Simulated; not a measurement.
Computed with DFT PBE, scalar-relativistic, plane waves, PAW. All cells share a 420 eV cutoff and Γ-centred k meshes spaced about 0.3 Å⁻¹ or finer (0.25 for metals, 2π included). No spin polarisation in the final relaxations.

All energies are static (0 K, no zero-point motion). All come from trial cells, and lower structures may exist.

**Question.** These unrelaxed guesses for Sn₅H are each relaxed within their symmetry. Order them by the energy at which they end, lowest first.
1.

```
Sn H
1.0
    -1.70000    1.70000   12.20000
     1.70000   -1.70000   12.20000
     1.70000    1.70000  -12.20000
Sn H
5 1
Direct
  0.00000 0.00000 0.00000
  0.40000 0.40000 0.00000
  0.60000 0.60000 0.00000
  0.20000 0.20000 0.00000
  0.80000 0.80000 0.00000
  0.50000 0.50000 0.00000
```

2.

```
Sn H
1.0
     4.60663    0.00000    0.00000
    -2.30331    3.98946    0.00000
     0.00000    0.00000   20.71504
Sn H
10 2
Cartesian
  2.3033 1.3298 7.9960
  0.0000 2.6596 12.7190
  0.0000 0.0000 16.4892
  0.0000 0.0000 13.6719
  2.3033 1.3298 17.4213
  0.0000 0.0000 4.2259
  0.0000 0.0000 7.0431
  0.0000 2.6596 3.2937
  0.0000 2.6596 0.4702
  2.3033 1.3298 20.2448
  2.3033 1.3298 9.7154
  0.0000 2.6596 10.9997
```

3.

```
Sn H
1.0
     3.04220    1.75641    5.52384
    -3.04220    1.75641    5.52384
     0.00000   -3.51283    5.52384
Sn H
5 1
Direct
  0.00000 0.00000 0.00000
  0.86515 0.86515 0.86515
  0.13485 0.13485 0.13485
  0.70555 0.70555 0.70555
  0.29445 0.29445 0.29445
  0.50000 0.50000 0.50000
```

**Answer.** 2 (ends in P-3m1, 0 meV/atom), 3 (ends in R-3m, 119 meV/atom), 1 (ends in I4/mmm, 144 meV/atom). Even the lowest end lies +0.08 eV/atom against the elements.

Weakly bound directions are ill-defined at this level, which has no dispersion term (P-3m1), and this can change margins and order among such cells. With hydrogen, zero-point motion can shift such differences by 10 meV/atom or more. A magnetic state wasn't ruled out in cells without spin, among them R-3m, I4/mmm. With atoms moved at random, P-3m1 came back. Without a clear test, and held by symmetry: R-3m and I4/mmm. Some structure types and database cells were kept out of the candidates from the start, so a known form may be missing.

Timing: 6 of the runs behind this (PBE cell relaxation; inputs of 6 to 12 atoms) needed 35 s to 8.3 min of wall time each (median 61 s), on one thread of Arm Neoverse V2. Launch command: `dft run input.yaml --threads 1 --pin off --max-ram 2560MiB --backend cpu --events-out ev --progress --plain --runs-dir out`. The hosts were shared, so the times are rough. The program was a development build.
